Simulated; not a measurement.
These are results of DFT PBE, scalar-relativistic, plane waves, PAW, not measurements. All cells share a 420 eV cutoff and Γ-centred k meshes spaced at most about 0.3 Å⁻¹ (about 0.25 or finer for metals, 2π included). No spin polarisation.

Each guess is relaxed in cell and atoms at zero pressure, on a coarse mesh first where it starts far from rest and then on a converged one. The steps can't lower the symmetry of the start, but it can rise. Energies are static (0 K, no zero-point motion).

Two unrelaxed guesses for Hf4N:

A.

```
CELL_PARAMETERS angstrom
4.49404 0.00000 0.00000
0.00000 4.49404 0.00000
0.00000 0.00000 4.49404
ATOMIC_POSITIONS crystal
Hf 0.00000 0.00000 0.00000
Hf 0.50000 0.50000 0.00000
Hf 0.50000 0.00000 0.50000
Hf 0.00000 0.50000 0.50000
N 0.50000 0.50000 0.50000
```

B.

```
CELL_PARAMETERS angstrom
4.56824 0.00000 0.00000
0.00000 4.56824 0.00000
0.00000 0.00000 4.56824
ATOMIC_POSITIONS crystal
Hf 0.50000 0.00000 0.00000
Hf 0.00000 0.50000 0.00000
Hf 0.00000 0.00000 0.50000
Hf 0.50000 0.50000 0.50000
N 0.00000 0.00000 0.00000
```

Question: Which guess leads to the lower structure, and by how much?

Answer: Both fall into one structure. A: Pm-3m at 18.2 Å³/atom → Pm-3m at 18.4 Å³/atom; B: Pm-3m at 19.1 Å³/atom → Pm-3m at 18.4 Å³/atom. Conventional cell: a = 4.512 Å. Around Hf on a site of symmetry 4/mmm lie 2 N at 2.26 Å and 12 Hf at 3.19 Å; Hf on a site of symmetry m-3m is surrounded by 12 Hf at 3.19 Å; around N lie 6 Hf at 2.26 Å.

Space group Pm-3m (No. 221). a = 4.512 Å, b = 4.512 Å, c = 4.512 Å, α = 90.00°, β = 90.00°, γ = 90.00°
```csv
atom,site,symmetry,x,y,z
Hf,3d,4/mm.m,0.5000,0.0000,0.0000
Hf,1b,m-3m,0.5000,0.5000,0.5000
N,1a,m-3m,0.0000,0.0000,0.0000
```

Ends held by symmetry can be saddle points. This end isn't the lowest form computed: that has space group I4/mmm (No. 139) and lies 25 meV/atom below it. Spin–orbit coupling, which can matter for Hf, is left out. The cell is a metal run without spin; a magnetic state may lie lower. Some structure types and database cells were kept out of the candidates from the start, so a known form may be missing.
